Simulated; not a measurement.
GeCl2: stable or not

The cell was found from a structure generator's guess, not taken from experiment.

These are results of DFT PBE+D3(BJ), scalar-relativistic, plane waves, PAW, not measurements. Plane waves to 420 eV, a 6×6×1 mesh through Γ for the 6-atom cell and 0.02 eV Gaussian smearing; no spin polarisation.

The sheet is periodic along a and b; c holds vacuum.

```
Ge Cl
1.0
     3.89156    0.00000    0.00000
    -1.94578    3.37019    0.00000
     0.00000    0.00000   41.75037
Ge Cl
2 4
Direct
  0.00000 0.00000 0.20373
  0.33333 0.66667 0.34716
  0.66667 0.33333 0.16799
  0.33333 0.66667 0.23936
  0.66667 0.33333 0.38290
  0.00000 0.00000 0.31154
```

Energies over the elements count from the elements' standard structures at the same level (Cl₂ as a molecule), with no fitted energy shifts.

Question: These tests were run: energy against the elements; phonons on a 3×3×1 q mesh. What do they show?

Answer:

| test | result |
| --- | --- |
| energy against the elements | −0.867 eV/atom |
| phonons on a 3×3×1 q mesh | imaginary modes down to 80i cm⁻¹ |

It fails one test: phonons on a 3×3×1 q mesh. So it isn't even a local minimum.

The run for the phonons used a 6×6×1 k mesh.

Wall time of the runs, where recorded: PBE+D3(BJ) single point (6 atoms), 2.7 s; PBE+D3(BJ) cell relaxation (6 atoms), 6.1 s; PBE+D3(BJ) phonon run, 6.6 min. They ran on 4 threads of Arm Neoverse V2. This isn't a like-for-like benchmark. The hosts were shared, so the times are rough. The program was a development build.
